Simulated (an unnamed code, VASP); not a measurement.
**Two plane-wave programs on Ti**

The input INCAR:

```
PREC = Accurate
ENCUT = 600
EDIFF = 1E-7
ISMEAR = -1
SIGMA = 0.05
LREAL = F
LASPH = T
NELM = 60
ALGO = Normal
ISIF = 3
LWAVE = F
LCHARG = F
GGA = PE
IBRION = 2
NSW = 100
EDIFFG = -0.005
```

KPOINTS

```
regular mesh
0
Gamma
  15 15 15
```

POSCAR

```
Ti
1.0
    2.7997222600      0.0000000000      0.0000000000
    0.0000000000      2.7997222600      0.0000000000
    0.0000000000      0.0000000000      2.7997222600
Ti
1
Direct
    0.0000000000      0.0000000000      0.0000000000
```

Input for the unnamed code:

```yaml
crystal:
  lattice:
    - [2.79972226, 0.0, 0.0]
    - [0.0, 2.79972226, 0.0]
    - [0.0, 0.0, 2.79972226]
  atoms:
    - { symbol: Ti, position: [0.0, 0.0, 0.0] }
kpoints:
  mp_grid: { grid: [15, 15, 15] }
scf:
  occupations: { method: fermi_dirac, width: 0.05 }
hamiltonian:
  xc: pbe
  pseudopotentials: { kind: paw }
output:
  forces: true
  stress: true
relax:
  f_tol: 0.005
  max_steps: 80
  cell: {}
```

Alike in both runs: task relaxation of cell and atoms; functional PBE; k mesh 15 × 15 × 15; occupations fermi-dirac, width 0.05 eV; no spin polarisation.

```csv
,VASP,unnamed code
version,VASP 6.6.1,unnamed code
potentials or method,"VASP PAW PBE potentials, release 64 (Ti_sv)","PAW with the unnamed code's default frozen-core files, scalar-relativistic"
plane-wave cutoff (eV),600,420
valence electrons in the cell,12,12
```

|  | VASP | unnamed code | unnamed code less VASP |
| --- | --- | --- | --- |
| relaxed volume (Å³/atom) | 18.38 | 18.41 | +0.033 |
| relaxed cell length with the largest relative difference (Å) | 2.639 | 2.640 | +0.0015 |
| energy change over the relaxation (meV/atom) | -128 | -125 | +2.6 |

Caveats: the volume moved by over 15 % (VASP).
